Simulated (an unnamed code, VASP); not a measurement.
## In3P4 in VASP and in the unnamed code

```
In P
1.0
     5.02410    0.00000    0.00000
     0.00000    5.02410    0.00000
     0.00000    0.00000    5.02410
In P
3 4
Direct
  0.50000 0.50000 0.00000
  0.00000 0.50000 0.50000
  0.50000 0.00000 0.50000
  0.50000 0.50000 0.50000
  0.50000 0.00000 0.00000
  0.00000 0.50000 0.00000
  0.00000 0.00000 0.50000
```

Change from the starting cell: species swapped into the W3N4 type (Pm-3m, No. 221).

Alike in both runs: task relaxation of cell and atoms; functional PBE; k mesh 4 × 4 × 4; occupations gaussian, width 0.1 eV; no spin polarisation.

```csv
,VASP,unnamed code
version,VASP 6.6.1,unnamed code
potentials or method,"VASP PAW PBE potentials, release 64 (In_d, P)","scalar-relativistic, plane waves, PAW"
plane-wave cutoff (eV),600,420
valence electrons in the cell,59,59
```

The unnamed code gave:

```
gap on the k mesh at the Fermi level, each at its own relaxed structure (eV) : none
relaxed volume (Å³/atom)                                                     : 22.91
relaxed cell length with the largest relative difference (Å)                 : 5.433
energy change over the relaxation (meV/atom)                                 : -314
```

Problem. Estimate VASP's values.

Solution. gap on the k mesh at the Fermi level, each at its own relaxed structure (eV): none; relaxed volume (Å³/atom): 22.93; relaxed cell length with the largest relative difference (Å): 5.435; energy change over the relaxation (meV/atom): -313.

A gap of «none» marks a metal or a gap that the smearing closes.

Caveats: the volume moved by over 15 %.

Cost of the runs:

|  | VASP | unnamed code |
| --- | --- | --- |
| wall time | not given | 29 s |
| run on | 1 core | 1 thread |
| processor | Intel Xeon Platinum 8259CL (Skylake/Cascade Lake) | Arm Neoverse V2 |
| launch command | `mpirun -np 1 vasp_std > vasp.out` | `dft run input.yaml --threads 1 --pin off --max-ram 2048MiB --backend cpu --events-out ev --progress --plain --runs-dir out` |

Each time is that of a single run on a shared host, so it is rough. The unnamed code's time covers its whole relaxation, of 7 steps. The unnamed code was a development build.
